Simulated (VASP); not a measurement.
# Screened Coulomb integrals of an active space by constrained RPA, by functional: molecules with nitrogen

r2SCAN, constrained RPA for the effective Coulomb interaction, VASP 6.6.1. Room added around the molecule (Å): 9; Cutoff of the response function (eV): 80; k mesh: 1 × 1 × 1; ENCUT (eV): 420.

| System | SMILES | Target states |
|---|---|---|
| N₂ | N#N | HOMO to LUMO+1 |
| CNH₃ | C=N | HOMO and LUMO |
| C₃NH | C#CC#N | HOMO-1 to LUMO+1 |
| CNH | C#N | HOMO-1 to LUMO+1 |
| PN | N#P | HOMO to LUMO+1 |

Order these by screened Coulomb integral, mean over all pairs of target states, the largest first.

## Answer

| System | Screened Coulomb integral, mean over all pairs of target states (eV) | Bare Coulomb integral, mean over all pairs (eV) |
|---|---|---|
| N₂ | 11.16 | 13.52 |
| CNH | 9.85 | 12.04 |
| CNH₃ | 9.14 | 11.71 |
| PN | 8.58 | 10.63 |
| C₃NH | 7.58 | 9.06 |

Limits: noted for N₂, PN: bands 6 and 7 have equal energies, and equal levels are mixed arbitrarily, so single integrals with them aren't fixed; noted for C₃NH: bands 8 and 9 have equal energies; bands 10 and 11 have equal energies, and equal levels are mixed arbitrarily, so single integrals with them aren't fixed; noted for CNH: bands 4 and 5 have equal energies; bands 6 and 7 have equal energies, and equal levels are mixed arbitrarily, so single integrals with them aren't fixed.

## Input for CNH

INCAR.step1:
```
SYSTEM = HCN
ENCUT = 420
PREC = Accurate
ISMEAR = -1
SIGMA = 0.02
LASPH = .True.
EDIFF = 1E-7
METAGGA = R2SCAN
LMIXTAU = .True.
ALGO = Normal
NELM = 150
LWAVE = .True.
LCHARG = .False.
```

INCAR.step2, as INCAR.step1 but for:
```
- NELM = 150
+ NELM = 40
+ NELMIN = 12
+ NBANDS = 306
+ LOPTICS = .True.
```

INCAR.step3:
```
SYSTEM = HCN
ENCUT = 420
PREC = Accurate
ISMEAR = -1
SIGMA = 0.02
LASPH = .True.
METAGGA = R2SCAN
LMIXTAU = .True.
ALGO = CRPA
NBANDS = 312
ENCUTGW = 80
PRECFOCK = Fast
LOCALIZED_BASIS = BLOCH
LWAVE = .False.
LCHARG = .False.
NCRPA_BANDS = 4 5 6 7
NTARGET_STATES = 4 5 6 7
```

KPOINTS:
```
k-points
0
Gamma
  1 1 1
```

POSCAR:
```
HCN
1.0
    9.5000000000      0.0000000000      0.0000000000
    0.0000000000     11.1000000000      0.0000000000
    0.0000000000      0.0000000000      9.5000000000
C N H
1 1 1
Direct
    0.4991157900      0.4967027000      0.4991105300
    0.5262315800      0.5944864900      0.5265631600
    0.4737684200      0.4055135100      0.4734368400
```

Commands (each step's output is kept before the next begins):
```
cat potpaw_PBE.64/C_GW/POTCAR potpaw_PBE.64/N_GW/POTCAR potpaw_PBE.64/H_GW/POTCAR > POTCAR
cp INCAR.step1 INCAR
mpirun -np 8 vasp_std > vasp.out
cp INCAR.step2 INCAR
mpirun -np 8 vasp_std > vasp.out
cp INCAR.step3 INCAR
mpirun -np 8 vasp_std > vasp.out
```

Run times: 5 timed runs behind this (inputs of 2 to 5 atoms) needed 1.8 to 4.9 min of wall time each (median 2.5 min), on 8 MPI ranks of various AMD EPYC and Intel Xeon processors. The hosts were shared, so the times are rough.
